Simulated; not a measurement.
All cells below were computed with LDA (plane-wave PAW, no spin polarisation, atoms fixed as given).

Problem. Rank them by pressure, from most stretched to most compressed.
A.
BiRu (420 eV, 7×7×8 mesh on the cell that ran, as a rule the primitive one, gaussian 0.0691 eV)
```
Ru Bi
1.0
     2.85941    4.95263    0.00000
    -2.85941    4.95263    0.00000
     0.00000    0.00000    4.45983
Ru Bi
3 3
Direct
  0.50000 0.50000 0.00000
  0.50000 0.00000 0.00000
  0.00000 0.50000 0.00000
  0.33330 0.33340 0.50000
  0.66660 0.66670 0.50000
  0.00000 0.00000 0.00000
```
B.
YS (420 eV, 10×10×10 mesh on the cell that ran, as a rule the primitive one, fermi-dirac 0.1 eV)
```cif
data_structure
_symmetry_space_group_name_H-M 'Fm-3m'
_symmetry_Int_Tables_number 225
_cell_length_a 5.7963
_cell_length_b 5.7963
_cell_length_c 5.7963
_cell_angle_alpha 90.000
_cell_angle_beta 90.000
_cell_angle_gamma 90.000
_cell_volume 194.74
loop_
_atom_site_label
_atom_site_type_symbol
_atom_site_symmetry_multiplicity
_atom_site_Wyckoff_symbol
_atom_site_fract_x
_atom_site_fract_y
_atom_site_fract_z
_atom_site_occupancy
Y1 Y 4 a 0.00000 0.00000 0.00000 1
S1 S 4 b 0.50000 0.00000 0.00000 1
```
C.
Ag3Sb (420 eV, 3×4×4 mesh on the cell that ran, as a rule the primitive one, fermi-dirac 0.1 eV)
```
CELL_PARAMETERS angstrom
5.94640 0.03613 -0.02096
0.02925 4.79051 -0.01006
-0.01834 -0.01087 5.17626
ATOMIC_POSITIONS crystal
Ag 0.25863 0.00566 0.83696
Ag 0.75769 0.00024 0.84191
Ag 0.75501 0.49320 0.17125
Ag 0.24978 0.50763 0.15599
Sb 0.99189 0.01728 0.32160
Sb 0.49875 0.49243 0.66389
Ag 0.99891 0.49781 0.67454
Ag 0.50056 0.00388 0.32279
```

Solution. B (-14.2 GPa), A (-4.6 GPa), C (-2.0 GPa).

Origins: Ag3Sb, a known structure type with other elements, at an estimated volume; BiRu, a known structure type with other elements, at an estimated volume; YS, a known structure type with other elements, at an estimated volume. Caveats for one or more cells: the k mesh is coarse if the cell is a metal; many states at the Fermi level without spin polarisation, so a magnetic state may lie lower.

Time and hardware: 3 timed runs behind this (inputs of 2 to 8 atoms) needed 12 to 38 s of wall time each, on one thread (processor not recorded). The program was a development build.
